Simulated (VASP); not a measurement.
A run of VASP 6.6.1 is set up as follows.

Contents of POSCAR:

```
AlAs                                    
1.0
    4.0130628506      0.0000000000      0.0000000000
    0.0000000000      5.6753279100      0.0000000000
    0.0000000000      0.0000000000      3.9704659076
  Al              As            
     2     2
Direct
     0.0000000000000000    0.9992126367188281    0.0000000000000000
     0.5000000000000000    0.4992126367188282    0.5000000000000000
     0.0000000000000000    0.2507873632811718    0.5000000000000000
     0.5000000000000000    0.7507873632811719    0.0000000000000000
```

File INCAR.step1:

```
  PREC = Accurate
  ENCUT = 520
  EDIFF = 1E-7
  ISMEAR = 0
  SIGMA = 0.02
  LREAL = False
  LASPH = True
  NELM = 60
  ALGO = Normal
  ISIF = 2
  LWAVE = False
  LCHARG = True
  GGA = CA
  NBANDS = 16
```

KPOINTS.step1

```
regular mesh
0
Gamma
  8 6 8
```

INCAR.step2

```
  PREC = Accurate
  ENCUT = 520
  EDIFF = 1E-7
  ISMEAR = 0
  SIGMA = 0.05
  LREAL = False
  LASPH = True
  NELM = 60
  ALGO = Normal
  ISIF = 2
  LWAVE = False
  LCHARG = False
  GGA = CA
  NBANDS = 16
  ICHARG = 11
```

The input KPOINTS.step2:

```
path GXSYGZURTZ,YT,UX,SR
10
line-mode
reciprocal
 0.0000000000  0.0000000000  0.0000000000  G
-0.5000000000  0.0000000000  0.0000000000  X

-0.5000000000  0.0000000000  0.0000000000  X
-0.5000000000  0.0000000000 -0.5000000000  S

-0.5000000000  0.0000000000 -0.5000000000  S
 0.0000000000  0.0000000000 -0.5000000000  Y

 0.0000000000  0.0000000000 -0.5000000000  Y
 0.0000000000  0.0000000000  0.0000000000  G

 0.0000000000  0.0000000000  0.0000000000  G
 0.0000000000 -0.5000000000  0.0000000000  Z

 0.0000000000 -0.5000000000  0.0000000000  Z
-0.5000000000 -0.5000000000  0.0000000000  U

-0.5000000000 -0.5000000000  0.0000000000  U
-0.5000000000 -0.5000000000 -0.5000000000  R

-0.5000000000 -0.5000000000 -0.5000000000  R
 0.0000000000 -0.5000000000 -0.5000000000  T

 0.0000000000 -0.5000000000 -0.5000000000  T
 0.0000000000 -0.5000000000  0.0000000000  Z

 0.0000000000  0.0000000000 -0.5000000000  Y
 0.0000000000 -0.5000000000 -0.5000000000  T

-0.5000000000 -0.5000000000  0.0000000000  U
-0.5000000000  0.0000000000  0.0000000000  X

-0.5000000000  0.0000000000 -0.5000000000  S
-0.5000000000 -0.5000000000 -0.5000000000  R
```

Potentials or basis: VASP PAW LDA potentials, release 64 (Al, As).

The run is started by

```sh
$ cat potpaw_LDA.64/Al/POTCAR potpaw_LDA.64/As/POTCAR > POTCAR
$ cp INCAR.step1 INCAR
$ cp KPOINTS.step1 KPOINTS
$ mpirun -np 1 vasp_std > vasp.out
$ cp INCAR.step2 INCAR
$ cp KPOINTS.step2 KPOINTS
$ mpirun -np 1 vasp_std > vasp.out
```

Problem. Predict the band gap on the k mesh.

Solution. 1.27 eV.

Problem. What does it give for the band gap along the path?

Solution. 1.27 eV.

Levels at the corners of the path, in eV from the valence-band top:
```tsv
point	band 5	band 6	band 7	band 8	band 9	band 10	band 11	band 12
Γ	-2.15	-0.09	-0.07	0.00	1.29	1.85	2.18	4.13
X	-2.98	-2.98	-0.89	-0.89	3.35	3.35	5.65	5.65
X	-2.98	-2.98	-0.89	-0.89	3.35	3.35	5.65	5.65
S	-2.25	-2.25	-2.25	-2.25	1.27	1.27	2.13	2.13
S	-2.25	-2.25	-2.25	-2.25	1.27	1.27	2.13	2.13
Y	-2.96	-2.96	-0.98	-0.98	3.23	3.23	5.55	5.55
Y	-2.96	-2.96	-0.98	-0.98	3.23	3.23	5.55	5.55
Γ	-2.15	-0.09	-0.07	0.00	1.29	1.85	2.18	4.13
Γ	-2.15	-0.09	-0.07	0.00	1.29	1.85	2.18	4.13
Z	-1.44	-1.44	-1.33	-1.33	2.46	2.46	3.64	3.64
Z	-1.44	-1.44	-1.33	-1.33	2.46	2.46	3.64	3.64
U	-0.89	-0.89	-0.82	-0.82	2.02	2.02	4.57	4.57
U	-0.89	-0.89	-0.82	-0.82	2.02	2.02	4.57	4.57
R	-3.27	-3.27	-2.91	-2.91	4.16	4.16	5.49	5.49
R	-3.27	-3.27	-2.91	-2.91	4.16	4.16	5.49	5.49
T	-0.91	-0.91	-0.90	-0.90	1.93	1.93	4.56	4.56
T	-0.91	-0.91	-0.90	-0.90	1.93	1.93	4.56	4.56
Z	-1.44	-1.44	-1.33	-1.33	2.46	2.46	3.64	3.64
Y	-2.96	-2.96	-0.98	-0.98	3.23	3.23	5.55	5.55
T	-0.91	-0.91	-0.90	-0.90	1.93	1.93	4.56	4.56
U	-0.89	-0.89	-0.82	-0.82	2.02	2.02	4.57	4.57
X	-2.98	-2.98	-0.89	-0.89	3.35	3.35	5.65	5.65
S	-2.25	-2.25	-2.25	-2.25	1.27	1.27	2.13	2.13
R	-3.27	-3.27	-2.91	-2.91	4.16	4.16	5.49	5.49
```

Caveat: the log is that of the step along the path at fixed density, whose energy, stress, charges and moments have no meaning.

Time and hardware: the LDA band structure behind this (4 atoms in its input) needed 1.9 min on one MPI rank of AMD EPYC 9R45 (Zen 5). The host was shared with other jobs.
